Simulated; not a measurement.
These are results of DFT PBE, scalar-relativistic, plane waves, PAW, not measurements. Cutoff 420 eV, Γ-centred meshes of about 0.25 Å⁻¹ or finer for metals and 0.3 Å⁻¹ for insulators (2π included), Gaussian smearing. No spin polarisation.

Temperature and zero-point effects are left out.

Two forms of Ge4Bi2O were relaxed alike.

A.

```
CELL_PARAMETERS angstrom
2.56029 -3.69681 0.00000
2.56029 3.69681 0.00000
-1.59534 0.00000 8.19623
ATOMIC_POSITIONS crystal
Ge 0.14167 0.75744 0.75847
Ge 0.24256 0.85833 0.24153
Ge 0.85833 0.24256 0.24153
Ge 0.75744 0.14167 0.75847
Bi 0.50000 0.50000 0.00000
Bi 0.50000 0.50000 0.50000
O 0.00000 0.00000 0.00000
```

B.

```
CELL_PARAMETERS angstrom
-3.05457 3.05457 4.71319
3.05457 -3.05457 4.71319
3.05457 3.05457 -4.71319
ATOMIC_POSITIONS crystal
Ge 0.21478 0.69738 0.00000
Ge 0.30262 0.30262 0.51740
Ge 0.69738 0.21478 0.00000
Ge 0.78522 0.78522 0.48260
Bi 0.75000 0.25000 0.50000
Bi 0.25000 0.75000 0.50000
O 0.50000 0.50000 0.00000
```

Question: Which form is favoured at zero pressure, and by what margin per atom?

Answer: B is lower, by 48 meV/atom. A has space group C2/m (No. 12), 22.2 Å³/atom and no gap on its mesh; B has space group I-42m (No. 121), 25.1 Å³/atom and no gap. The shortest distance is 2.44 Å (Ge–O) in A and 2.13 Å (Ge–O) in B. The lower one is the more open, so pressure narrows the difference. In A, around Ge lie 1 O at 2.44 Å, 3 Ge at 2.70–2.84 Å and 3 Bi at 3.02–3.18 Å; Bi on its first site has 2 O at 2.56 Å; O has 4 Ge at 2.44 Å and 2 Bi at 2.56 Å; 1 more site not described. In B, Ge is surrounded by 1 O at 2.13 Å and 2 Bi at 2.91 Å; Bi is surrounded by 4 Ge at 2.91 Å; O is surrounded by 4 Ge at 2.13 Å. Both come from trial cells of a structure search, whose lowest cell (P3m1, 28.5 Å³/atom) lies 217 meV/atom below the lower of the two.

Spin–orbit coupling, which can matter for Bi, is left out. Cells relaxed within their symmetry can be saddle points. Some candidate types were left out of the draw beforehand, so a known form may be missing.

Cost: 3 of the runs behind this (PBE cell relaxation; inputs of 7 atoms) took 7 to 14 min of wall time each, on one thread of Arm Neoverse V2. Launch command: `dft run input.yaml --threads 1 --pin off --max-ram 2560MiB --backend cpu --events-out ev --progress --plain --runs-dir out`. The hosts were shared, so the times are rough. The program was a development build.
